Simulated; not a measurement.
The cell below belongs to a search over invented structures; it isn't taken from experiment.

Input and command of a plane-wave DFT calculation:

```yaml
crystal:
  lattice:
    - [1.9821482245, 1.144393811, 7.6096101434]
    - [-1.9821482245, 1.144393811, 7.6096101434]
    - [0.0, -2.2887876219, 7.6096101435]
  atoms:
    - { symbol: Ni, position: [0.0, 0.0, 0.0] }
    - { symbol: I, position: [0.2671766674, 0.2671766674, 0.2671766674] }
    - { symbol: I, position: [0.7328233326, 0.7328233326, 0.7328233326] }
basis:
  ecutwfc: 420
kpoints:
  mp_grid: { grid: [12, 12, 12] }
hamiltonian:
  xc: pbe
scf:
  occupations: { method: gaussian, width: 0.02 }
output:
  forces: true
  stress: true
  eigenvalues: true
relax:
  adjacent_minimum: "off"
  f_tol: 0.01
  max_steps: 40
  cell: { stress_tol: 0.05 }
```

```bash
dft run input.yaml --threads 1 --pin off --max-ram 2560MiB --backend cpu --events-out ev --progress --plain --runs-dir out
```

Processor: Arm Neoverse V1, 1 thread, on a host shared with other jobs.

**Question.** Estimate time, memory and problem size.

**Answer.** About 8.2 min, peak memory 0.7 GiB. It solves 32 bands at 189 k points (after reduction by symmetry) with about 1733 plane waves (on the last cell), in 105 SCF iterations over 11 ionic steps.
